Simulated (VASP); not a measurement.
Runs of VASP 6.6.1 on Te2Os. It takes space group Fm-3m (No. 225, cubic). Conventional cell: a = 6.711 Å, b = 6.711 Å, c = 6.711 Å, α = 90.00°, β = 90.00°, γ = 90.00°. Os (site symmetry m-3m) is surrounded by 8 Te at 2.91 Å. Te (site symmetry -43m) is surrounded by 4 Os at 2.91 Å. The cell comes from a database or a generator and needn't be the stable form of this composition.

| level | potentials or basis | pressure (GPa) |
| --- | --- | --- |
| PW91 | VASP PAW PBE potentials, release 64 (Os, Te) | -7.1 |
| r2SCAN | VASP PAW PBE potentials, release 64 (Os, Te) | (a) |
| SCAN | VASP PAW PBE potentials, release 64 (Os, Te) | -12.4 |
| revPBE | VASP PAW PBE potentials, release 64 (Os, Te) | -6.6 |
| RPBE | VASP PAW PBE potentials, release 64 (Os, Te) | -6.1 |
| BLYP | VASP PAW PBE potentials, release 64 (Os, Te) | -0.6 |
| TPSS | VASP PAW PBE potentials, release 64 (Os, Te) | (c) |
| AM05 | VASP PAW PBE potentials, release 64 (Os, Te) | -12.2 |
| PBEsol | VASP PAW PBE potentials, release 64 (Os, Te) | -11.8 |
| LDA | VASP PAW LDA potentials, release 64 (Os, Te) | (b) |

Alike in all rows: task band structure; no spin polarisation; cell as given; k mesh 7 × 7 × 7; cutoff (eV) 520; smearing fermi-dirac 0.05 eV.

Task: Estimate the missing entries.

Result: (a) -9.2; (b) -13.5; (c) -8.8.

Caveats: the PAW data sets were made with another functional, which shifts forces and pressure a little (some runs).

Runs at the PBE level aren't shown here.

Timing: 10 timed runs behind this (inputs of 3 atoms) took 2.3 to 8.5 min of wall time each (median 2.8 min), on one MPI rank of AMD EPYC 7R13 (Zen 3). For example: BLYP band structure, 2.3 min; LDA band structure, 2.5 min; RPBE band structure, 2.7 min; PW91 band structure, 2.8 min; r2SCAN band structure, 7.2 min; SCAN band structure, 8.5 min. Launch command: `mpirun -np 1 vasp_std > vasp.out`. Each time covers all that its run computed. The hosts were shared, so the times are rough.
